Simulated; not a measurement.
Structure search for W₂CN₄

Level of theory: DFT PBE, scalar-relativistic, plane waves, PAW. Settings: cutoff 420 eV, Γ-centred meshes spaced at most about 0.3 Å⁻¹, and about 0.25 Å⁻¹ or finer for metals (2π included), Gaussian smearing. No spin polarisation.

Energies over the elements count from the elements' standard structures at the same level (N₂ as a molecule), with no fitted energy shifts.

All energies are static (0 K, no zero-point motion). Larger cells and other orderings weren't all tried, so the list isn't exhaustive. No dispersion correction is applied, so the spacing and binding between layers, chains or molecules are poorly described (P-6m2), and this can change margins and order among such cells. These runs have no spin–orbit coupling, which can matter for W. Kohn–Sham gaps at this level usually fall short of measured ones. The reference form of C is held partly by dispersion forces, which this level lacks.

Invented guesses were relaxed alike, and ends that match in structure were merged. ΔE counts from the first row. Coordination counts N atoms around C and W (those within 1.25 times the shortest such distance or 1.15 times the sum of covalent radii; a plus sign parts nearer from farther groups; a slash parts the counts of unlike sites). The ends were matched against large subsets of the Crystallography Open Database and the Materials Project, so a missing match doesn't prove that a structure is unreported.

```json
{"#": "1", "reached from": "a cell proposed by chemical analogy", "type and space group": "Fd-3m (No. 227)", "atoms": "14", "Å³/atom": "8.9", "coordination": "W 6, C 4", "ΔE (meV/atom)": "0", "gap on mesh (eV)": "0.00", "in databases": "no match"}
{"#": "2", "reached from": "NaV2Se4 type (Pm)", "type and space group": "Pm (No. 6)", "atoms": "7", "Å³/atom": "12.8", "coordination": "W 4+1/6, C 2", "ΔE (meV/atom)": "100", "gap on mesh (eV)": "0.09", "in databases": "no match"}
{"#": "3", "reached from": "a cell proposed by chemical analogy", "type and space group": "P-6m2 (No. 187)", "atoms": "7", "Å³/atom": "11.9", "coordination": "W 3+3, C 2", "ΔE (meV/atom)": "133", "gap on mesh (eV)": "0.00", "in databases": "no match"}
```

The lowest: Space group Fd-3m (No. 227), cubic, a = 7.942 Å. Around W lie 6 N at 2.12 Å and 6 W at 2.81 Å; C is surrounded by 4 N at 1.50 Å; N is surrounded by 1 C at 1.50 Å and 3 W at 2.12 Å. Its energy over the elements is +0.04 eV/atom. It can't be a ground state, since the elements alone are lower. An observed structure of this formula, if there is one, may be missing.

```cif
data_structure
_symmetry_space_group_name_H-M 'P 1'
_symmetry_Int_Tables_number 1
_cell_length_a 5.6156
_cell_length_b 5.6156
_cell_length_c 5.6156
_cell_angle_alpha 60.000
_cell_angle_beta 60.000
_cell_angle_gamma 60.000
_cell_volume 125.22
loop_
_atom_site_label
_atom_site_type_symbol
_atom_site_fract_x
_atom_site_fract_y
_atom_site_fract_z
_atom_site_occupancy
W1 W 0.12500 0.62500 0.12500 1
W2 W 0.12500 0.12500 0.62500 1
W3 W 0.62500 0.12500 0.12500 1
W4 W 0.12500 0.12500 0.12500 1
C1 C 0.50000 0.50000 0.50000 1
C2 C 0.75000 0.75000 0.75000 1
N1 N 0.39075 0.39075 0.82776 1
N2 N 0.39075 0.82776 0.39075 1
N3 N 0.82776 0.39075 0.39075 1
N4 N 0.39075 0.39075 0.39075 1
N5 N 0.85925 0.42224 0.85925 1
N6 N 0.85925 0.85925 0.42224 1
N7 N 0.85925 0.85925 0.85925 1
N8 N 0.42224 0.85925 0.85925 1
```

The second: Space group Pm (No. 6), monoclinic, a = 5.410 Å, b = 2.878 Å, c = 6.192 Å, β = 111.5°. Around W on its first site lie 6 N at 1.98–2.15 Å and 2 W at 2.88 Å; W on its second site is surrounded by 4 N at 1.97–2.04 Å, 1 C at 2.02 Å, 1 N at 2.36 Å and 2 W at 2.88 Å; C has 2 N at 1.34–1.35 Å and 1 W at 2.02 Å; around N on its first site lie 3 W at 1.97–2.08 Å; 3 more sites not described. The shortest distance is 1.50 Å (C–N) in the first and 1.34 Å (C–N) in the second. Cells relaxed within their symmetry can be saddle points. Some types were kept out of the candidates beforehand, so the set may lack a known form.
